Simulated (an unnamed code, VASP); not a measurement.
# Two plane-wave programs on SbSe2

INCAR

```
SYSTEM = SbSe2
  ALGO = Normal
  EDIFF = 1E-6
  EDIFFG = -0.04
  ENCUT = 600
  GGA = PE
  IBRION = 2
  ISIF = 3
  ISMEAR = 0
  LASPH = .True.
  LCHARG = .False.
  LREAL = .False.
  LWAVE = .False.
  NELM = 100
  NSW = 90
  PREC = Accurate
  SIGMA = 0.1
```

KPOINTS

```
k-points
0
Gamma
  4 4 4
  0 0 0
```

Contents of POSCAR:

```
SbSe2
1.0
    0.0000000000      3.6425272200      3.6425272200
    3.6425272200      0.0000000000      3.6425272200
    3.6425272200      3.6425272200      0.0000000000
Sb Se
1 2
Direct
    0.5000000000      0.5000000000      0.5000000000
    0.0000000000      0.0000000000      0.0000000000
    0.7500000000      0.7500000000      0.7500000000
```

Input for the unnamed code:

```yaml
crystal:
  lattice:
    - [0.0, 3.64252722, 3.64252722]
    - [3.64252722, 0.0, 3.64252722]
    - [3.64252722, 3.64252722, 0.0]
  atoms:
    - { symbol: Sb, position: [0.5, 0.5, 0.5] }
    - { symbol: Se, position: [0.0, 0.0, 0.0] }
    - { symbol: Se, position: [0.75, 0.75, 0.75] }
basis:
  ecutwfc: 420
kpoints:
  mp_grid: { grid: [4, 4, 4] }
hamiltonian:
  xc: pbe
scf:
  occupations: { method: gaussian, width: 0.1 }
  lower_state_search: "off"
output:
  forces: true
  stress: true
  eigenvalues: true
relax:
  adjacent_minimum: "off"
  f_tol: 0.04
  max_steps: 70
  cell: { stress_tol: 0.4 }
```

Alike in both runs: task relaxation of cell and atoms; functional PBE; k mesh 4 × 4 × 4; occupations gaussian, width 0.1 eV; no spin polarisation.

|  | VASP | unnamed code |
| --- | --- | --- |
| version | VASP 6.6.1 | unnamed code |
| potentials or method | VASP PAW PBE potentials, release 64 (Sb, Se) | scalar-relativistic, plane waves, PAW |
| plane-wave cutoff (eV) | 600 | 420 |
| valence electrons in the cell | 17 | 47 |

|  | VASP | unnamed code | unnamed code less VASP |
| --- | --- | --- | --- |
| gap on the k mesh at the Fermi level, each at its own relaxed structure (eV) | none | none | - |
| relaxed volume (Å³/atom) | 26.67 | 26.80 | +0.128 |
| relaxed cell length with the largest relative difference (Å) | 4.837 | 4.845 | +0.0077 |
| energy change over the relaxation (meV/atom) | -127 | -125 | +2.4 |

A gap of «none» marks a metal or a gap that the smearing closes. The two sets of potentials don't hold the same shells in valence.

Caveats: the k mesh is coarse (spacing up to 0.37 Å⁻¹), so the values aren't converged; the volume moved by over 15 % (VASP). The runs have no spin-orbit coupling, so splittings on Sb are missing.

Cost of the runs:

|  | unnamed code | VASP |
| --- | --- | --- |
| wall time | 13 s | not given |
| run on | 1 thread | 1 core |
| processor | Arm Neoverse V1 | Intel Xeon 6975P-C (Granite Rapids) |
| launch command | `dft run input.yaml --threads 1 --pin off --max-ram 2560MiB --backend cpu --events-out ev --progress --plain --runs-dir out` | `mpirun -np 1 vasp_std > vasp.out` |

Each run was timed once on a shared host, so it is rough. The unnamed code's time covers its whole relaxation, of 5 steps. The unnamed code was a development build.
